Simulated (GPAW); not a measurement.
# BAs (P1) in GPAW: convergence with density grid spacing (A)

Aim: find how far density grid spacing (A) must go before the results for BAs settle, at PBE. This setting moves, with any that are tied to it; all else stays.

All numbers are computed with GPAW 26.7.0; they aren't measurements. Logs are shortened: lines on timing, memory, paths and dates and some standing lists are left out, and cuts for length are marked. The log counts tension as positive stress, the text compression.

### 1 The cell of the first run

The typed cell holds 2 atoms: a = 2.957 Å, b = 2.957 Å, c = 2.957 Å, α = 90.00°, β = 90.00°, γ = 90.00°.

The cell was built by a generator and needn't be a form met in nature.

The cell isn't the ideal one: atoms moved at random, drawn with an rms of 0.02 Å.

### 2 With density grid spacing (A) 0.24

The input, run.py:

```python
from ase.dft.bandgap import bandgap
from ase.io import read, write
from ase.units import GPa
from gpaw import GPAW, PW

atoms = read('POSCAR')

calc = GPAW(mode=PW(800),
            h=0.24,
            xc='PBE',
            kpts={'size': (6, 6, 6), 'gamma': True},
            occupations={'name': 'fermi-dirac', 'width': 0.05},
            nbands=11,
            convergence={'density': 1e-05, 'energy': 1e-05},
            maxiter=100,
            txt='gpaw.txt')
atoms.calc = calc
energy = atoms.get_potential_energy()
forces = atoms.get_forces()
stress = atoms.get_stress()
calc.write('gs.gpw')
write('result.traj', atoms)
print(f'Energy: {energy:.6f} eV')
print('Forces (eV/A):')
print(forces.round(4))
print('Stress (GPa):', (stress / GPa).round(3))
print('Fermi level:', round(calc.get_fermi_level(), 4), 'eV')
print(f'Gap: {bandgap(calc)[0]:.4f} eV, direct: {bandgap(calc, direct=True)[0]:.4f} eV')
```

The input, POSCAR:

```
BAs
1.0
    2.9570103300      0.0000000000      0.0000000000
    0.0000000000      2.9570103300      0.0000000000
    0.0000000000      0.0000000000      2.9570103300
B As
1 1
Direct
    0.4981540000      0.4985010000      0.4987060000
    0.0047330000      0.0000300000     -0.0005610000
```

Potentials or basis: GPAW PAW data sets (gpaw-data 1.2.1), pw.

Run with:

```sh
OMP_NUM_THREADS=1 python run.py
```

gpaw.txt:

```text
__  _  _
 | _ |_)|_||  |
 |__||  | ||/\| - 26.7.0

Input parameters:
  mode=PW(ecut=800.0),
  convergence={'density': 1e-05, 'energy': 1e-05},
  h=0.24,
  kpts=MonkhorstPack(size=(6, 6, 6), gamma=True),
  maxiter=100,
  nbands=11,
  occupations=Occupations(name='fermi-dirac', width=0.05),
  xc=XC(name='PBE')

Diagonalizing LCAO Hamiltonian
Converting LCAO to pw mode
   .------.
  /|      |
 As|      |
 | | B    |
 | .------.
 |/      /
 *------*

Atoms  # Å, Bohr magnetons
|   | symbol |        x |        y |         z |    initial magnetic moments |
|---|--------|----------|----------|-----------|-----------------------------|
| 0 |      B | 1.473047 | 1.474073 |  1.474679 | ( 0.0000,  0.0000,  0.0000) |
| 1 |     As | 0.013996 | 0.000089 | -0.001659 | ( 0.0000,  0.0000,  0.0000) |

Unit cell  # Å
| periodic |        x |        y |        z |  lengths |    angles |
|----------|----------|----------|----------|----------|-----------|
|      yes | 2.957010 | 0.000000 | 0.000000 | 2.957010 | 90.000000 |
|      yes | 0.000000 | 2.957010 | 0.000000 | 2.957010 | 90.000000 |
|      yes | 0.000000 | 0.000000 | 2.957010 | 2.957010 | 90.000000 |

Number of symmetries: 1
Symmetry operations  # r_c * U_cc + t_c -> r_c
|   | kind |            matrix            |
|---|------|------------------------------|
| 0 |  E   |  1, 0, 0,  0, 1, 0,  0, 0, 1 |

BZ-sampling:
  Number of BZ points: 216
  Number of IBZ points: 112

  Monkhorst-Pack size: [6, 6, 6]
  Monkhorst-Pack shift: [0.08333333333333333, 0.08333333333333333, 0.08333333333333333]

K-points  # in reciprocal-cell coordinates
|     |                                coordinates |     weight |
|-----|--------------------------------------------|------------|
|   0 | (  0.00000000,   0.00000000,   0.00000000) | 0.00462963 |
|   1 | (  0.00000000,   0.00000000,   0.16666667) | 0.00925926 |
|   2 | (  0.00000000,   0.00000000,   0.33333333) | 0.00925926 |
|   3 | (  0.00000000,   0.00000000,   0.50000000) | 0.00462963 |
|   4 | (  0.00000000,   0.16666667,  -0.33333333) | 0.00925926 |
|   5 | (  0.00000000,   0.16666667,  -0.16666667) | 0.00925926 |
|   6 | (  0.00000000,   0.16666667,   0.00000000) | 0.00925926 |
|   7 | (  0.00000000,   0.16666667,   0.16666667) | 0.00925926 |
|   8 | (  0.00000000,   0.16666667,   0.33333333) | 0.00925926 |
|   9 | (  0.00000000,   0.16666667,   0.50000000) | 0.00925926 |
| ... |                                            |            |
| 111 | (  0.50000000,   0.50000000,   0.50000000) | 0.00462963 |

Plane wave coefficients: 1357
Cutoff: 800.0 eV

Spin-components: 1 (collinear spins)
Bands:           11
Projectors:      10
Spin-degeneracy: 2
Datatype:        complex128

Parallelization:
  kpt:    1
  domain: 1
  band:   1

Density:
  Valence electrons: 8.0
  Components: 1
  Grid points: [14 14 14]
  Charge: 0.0  # |e|

Potential:
  Grid points: [14 14 14]

species:
  B:
    name:    Boron
    Z:       5.0
    valence: 3
    core:    2
    charge:  0.0  # [|e|]
    compensation charges:
      type: gauss
      rc: 0.20  # [Å]
      lmax: 2
    cutoffs:
      filter: 1.14  # [Å]
      core: 1.38  # [Å]
    projectors
    | kind |    occ | energy [eV] | rcut [Å] |
    |------|--------|-------------|----------|
    |   2s |  2.000 |      -9.443 |    0.635 |
    |   2p |  1.000 |      -3.606 |    0.635 |
    |    s |        |      17.768 |    0.635 |
    |    p |        |      23.605 |    0.635 |
    |    d |        |       0.000 |    0.635 |

    Using partial waves for B as LCAO basis

  As:
    name:    Arsenic
    Z:       33.0
    valence: 5
    core:    28
    charge:  0.0  # [|e|]
    compensation charges:
      type: gauss
      rc: 0.33  # [Å]
      lmax: 2
    cutoffs:
      filter: 1.87  # [Å]
      core: 2.96  # [Å]
    projectors
    | kind |    occ | energy [eV] | rcut [Å] |
    |------|--------|-------------|----------|
    |   4s |  2.000 |     -14.487 |    1.058 |
    |   4p |  3.000 |      -5.196 |    1.058 |
    |    s |        |      12.725 |    1.058 |
    |    p |        |      22.016 |    1.058 |
    |    d |        |       0.000 |    1.058 |

    Using partial waves for As as LCAO basis

Reference energy: -62172.463167  # eV

eigensolver:
  PPCG
  Converge bands: occupied
  niter=2

density mixing:
  MSR1-Mixer
  Pratt-step length: 0.05
  Maximum mixing coefficient: 0.75
  Old densities: 10
  SVD Regularization: 0.005
  Good broyden scale: 1.0
  Trust region scale: 1.0
  Backstep threshold: 4.0
  History deletion threshold: 6.0
  Fourier metric: weight=20.0, sigma=0.015

occupation numbers:
  Fermi-Dirac:
    width: 0.0500  # eV

poisson solver:
  ecut: 6400.0  # eV

xc functional:
  name: PBE with 2 nearest neighbor stencil

convergence criteria:
- Maximum integral of absolute [dens]ity change: 1e-05 electrons / valence electron
- Maximum [total energy] change in last 3 cyles: 1e-05 eV / valence electron
- Maximum integral of absolute [eigenst]ate change: 4e-08 eV^2 / valence electron
maximum number of iterations: 100

SCF iterations
|iter     | |      energy | eigst |  dens |
|---------|-|-------------|-------|-------|
|iter:   1| |   -8.492261 | -0.32 |       |
|iter:   2| |   -8.466832 | -2.54 | -1.11 |
|iter:   3| |   -8.377463 | -2.74 | -1.16 |
|iter:   4| |   -8.376831 | -4.39 | -1.91 |
|iter:   5| |   -8.376829 | -4.83 | -2.22 |
|iter:   6| |   -8.376831c| -6.50 | -3.26 |
|iter:   7| |   -8.376832c| -7.36 | -3.75 |
|iter:   8| |   -8.376832c| -8.53c| -4.82 |
|iter:   9| |   -8.376832c| -9.32c| -5.40c|

Converged in 9 steps
Energy contributions relative to reference atoms: (reference = -62172.463167)

Energy contributions:
  Kinetic:           8.764339
  Coulomb:          -7.104691
  Zero:              0.000099
  External:          0.000000
  Xc:              -10.031648
  Entropy:          -0.009863
  Spinorbit:         0.000000
  ----------------------------
  Free energy:      -8.381764
  Extrapolated:     -8.376832

dipole moment: (-9.682735, -9.853927, 9.829613)  # |e|*Ang

Fermi level: 8.946
Eigenvalues  # (at kpt = [0.000, 0.000, 0.000])
| band index |      eig [eV] | occ [0-2] |
|------------|---------------|-----------|
|          0 |        -6.633 |     2.000 |
|          1 |         8.075 |     2.000 |
|          2 |         8.075 |     2.000 |
|          3 |         8.077 |     2.000 |
|          4 |         8.443 |     2.000 |
|          5 |        14.588 |     0.000 |
|          6 |        14.595 |     0.000 |
|          7 |        17.961 |     0.000 |
|          8 |        17.961 |     0.000 |
|          9 |        17.969 |     0.000 |
|         10 |        27.852 |     0.000 |

No gap
No difference between direct/indirect transitions

Forces  # eV/Ang
|        x |        y |        z |
|----------|----------|----------|
| -0.02976 | -0.00664 | -0.00310 |  # B    0
|  0.03002 |  0.00685 |  0.00328 |  # As   1

Stress tensor  # eV/Ang^3
|         x |         y |         z |
|-----------|-----------|-----------|
|  0.008323 | -0.000025 | -0.000012 |
| -0.000025 |  0.008044 | -0.000003 |
| -0.000012 | -0.000003 |  0.008031 |

# Writing to gs.gpw (mode='')
```

Run time: 14 s. Hardware: 1 thread of Arm Neoverse V1, shared host; peak memory 0.18 GiB.

Results:

```
Free energy            : -8.3818 eV
Pressure               : -1.3 GPa
Largest force          : 0.031 eV/Å
Band gap on the k mesh : none (metal or under the smearing width)
```

### 3 With density grid spacing (A) 0.2

Edit run.py of step 2 so:

```diff
@@ -8,3 +8,3 @@
 calc = GPAW(mode=PW(800),
-            h=0.24,
+            h=0.2,
             xc='PBE',
```

POSCAR is that of step 2.

Potentials or basis: GPAW PAW data sets (gpaw-data 1.2.1), pw.

Run with:

```sh
OMP_NUM_THREADS=1 python run.py
```

It took 15 s on 1 thread of Arm Neoverse V1, shared host; peak memory 0.18 GiB.

What came out:

- Free energy: -8.3816 eV
- Pressure: -1.3 GPa
- Largest force: 0.031 eV/Å
- Band gap on the k mesh: none (metal or under the smearing width)

### 4 With density grid spacing (A) 0.17

Edit run.py of step 3 so:

```diff
@@ -8,3 +8,3 @@
 calc = GPAW(mode=PW(800),
-            h=0.2,
+            h=0.17,
             xc='PBE',
```

POSCAR is that of step 3.

Run with:

```sh
OMP_NUM_THREADS=1 python run.py
```

It took 22 s on 1 thread of Arm Neoverse V1, shared host; peak memory 0.18 GiB.

Results:

```yaml
Free_energy: -8.3815 eV
Pressure: -1.3 GPa
Largest_force: 0.031 eV/Å
Band_gap_on_the_k_mesh: none (metal or under the smearing width)
```

### 5 With density grid spacing (A) 0.15

Edit run.py of step 4 so:

```diff
@@ -8,3 +8,3 @@
 calc = GPAW(mode=PW(800),
-            h=0.17,
+            h=0.15,
             xc='PBE',
```

POSCAR is that of step 4.

Run with:

```sh
OMP_NUM_THREADS=1 python run.py
```

Wall time 19 s (1 thread of Arm Neoverse V1, shared host); peak memory 0.19 GiB.

The run converged. Its results:

* Free energy: -8.3815 eV
* Pressure: -1.3 GPa
* Largest force: 0.031 eV/Å
* Band gap on the k mesh: none (metal or under the smearing width)

### 6 With density grid spacing (A) 0.13

Edit run.py of step 5 so:

```diff
@@ -8,3 +8,3 @@
 calc = GPAW(mode=PW(800),
-            h=0.15,
+            h=0.13,
             xc='PBE',
```

POSCAR is that of step 5.

Potentials or basis: GPAW PAW data sets (gpaw-data 1.2.1), pw.

Run with:

```sh
OMP_NUM_THREADS=1 python run.py
```

It took 33 s on 1 thread of Arm Neoverse V1, shared host; peak memory 0.19 GiB.

The run converged. Its results:

- Free energy: -8.3815 eV
- Pressure: -1.3 GPa
- Largest force: 0.031 eV/Å
- Band gap on the k mesh: none (metal or under the smearing width)

### 7 With density grid spacing (A) 0.11

Edit run.py of step 6 so:

```diff
@@ -8,3 +8,3 @@
 calc = GPAW(mode=PW(800),
-            h=0.13,
+            h=0.11,
             xc='PBE',
```

POSCAR is that of step 6.

Run with:

```sh
OMP_NUM_THREADS=1 python run.py
```

Wall time 45 s (1 thread of Arm Neoverse V1, shared host); peak memory 0.2 GiB.

The run converged. Its results:

- Free energy: -8.3815 eV
- Pressure: -1.3 GPa
- Largest force: 0.031 eV/Å
- Band gap on the k mesh: none (metal or under the smearing width)

### 8 With density grid spacing (A) 0.09

Edit run.py of step 7 so:

```diff
@@ -8,3 +8,3 @@
 calc = GPAW(mode=PW(800),
-            h=0.11,
+            h=0.09,
             xc='PBE',
```

POSCAR is that of step 7.

Run with:

```sh
OMP_NUM_THREADS=1 python run.py
```

Run time: 92 s. Hardware: 1 thread of Arm Neoverse V1, shared host; peak memory 0.23 GiB.

It converged, with:

```yaml
Free_energy: -8.3815 eV
Pressure: -1.3 GPa
Largest_force: 0.031 eV/Å
Band_gap_on_the_k_mesh: none (metal or under the smearing width)
```

### 9 Summary

```tsv
density grid spacing (A)	energy less the tightest run, at zero smearing (meV/atom)	SCF cycles	CPU time (s)	peak memory (GiB)
0.24	-0.12	9	14	0.18
0.2	-0.03	9	15	0.18
0.17	0.03	9	22	0.18
0.15	0.00	9	19	0.19
0.13	0.00	9	33	0.19
0.11	0.00	9	45	0.2
0.09	0.00	9	92	0.23
```

Against the tightest run, the energy stays within 1 meV/atom from 0.24 on. The tightest run that finished is the yardstick and may itself not be fully converged.
